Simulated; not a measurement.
**Relaxing In3As**

These are results of an electronic-structure code, DFT PBE, scalar-relativistic, plane waves, PAW, not measurements. Cutoff 420 eV, Γ-centred k mesh, Gaussian smearing, no spin polarisation in the final step.

The start puts In3As on the anti-BiF3 (D0_3) structure type (Fm-3m, No. 225), with As in place of Bi, In in place of F, at a guessed volume.

```
In As
1.0
     0.00000    3.79240    3.79240
     3.79240    0.00000    3.79240
     3.79240    3.79240    0.00000
In As
3 1
Cartesian
  3.7924 3.7924 3.7924
  1.8962 1.8962 1.8962
  5.6886 5.6886 5.6886
  0.0000 0.0000 0.0000
```

Cell and atoms relax at zero pressure; the relaxation can't lower the symmetry of the start.

Energies over the elements count from the elements' standard structures at the same level, with no empirical corrections.

Describe the relaxed structure.

It keeps Fm-3m (No. 225). The result has the BiF3 (D0_3) structure. Conventional cell: a = 7.455 Å. Around In on Wyckoff site b (1 atom of the primitive cell) lie 8 In at 3.23 Å and 6 As at 3.73 Å; In on Wyckoff site c (2 atoms of the primitive cell) is coordinated by 4 As at 3.23 Å, 4 In at 3.23 Å and 6 In at 3.73 Å; As is coordinated by 8 In at 3.23 Å and 6 In at 3.73 Å.

```cif
data_structure
_symmetry_space_group_name_H-M 'Fm-3m'
_symmetry_Int_Tables_number 225
_cell_length_a 7.4551
_cell_length_b 7.4551
_cell_length_c 7.4551
_cell_angle_alpha 90.000
_cell_angle_beta 90.000
_cell_angle_gamma 90.000
_cell_volume 414.35
loop_
_atom_site_label
_atom_site_type_symbol
_atom_site_symmetry_multiplicity
_atom_site_Wyckoff_symbol
_atom_site_fract_x
_atom_site_fract_y
_atom_site_fract_z
_atom_site_occupancy
In1 In 4 b 0.50000 0.00000 0.00000 1
In2 In 8 c 0.25000 0.75000 0.75000 1
As1 As 4 a 0.00000 0.00000 0.00000 1
```

What are its volume, energy, density and gap?

The volume per atom is 25.90 Å³, the density is 6.72 g/cm³ and the energy over the elements is 0.10 eV/atom. The gap on the 10×10×10 mesh is 0 eV (a metal).

The final run used a 10×10×10 mesh on its 4-atom cell and 0.10 eV smearing. For metals, differences of a few meV/atom aren't resolved. Symmetry constrained the relaxation, so the result can be a saddle point.

Cost: 2 runs of about 0.39 core-minutes in all, on Intel Xeon 6975P-C (Granite Rapids) (shared hosts).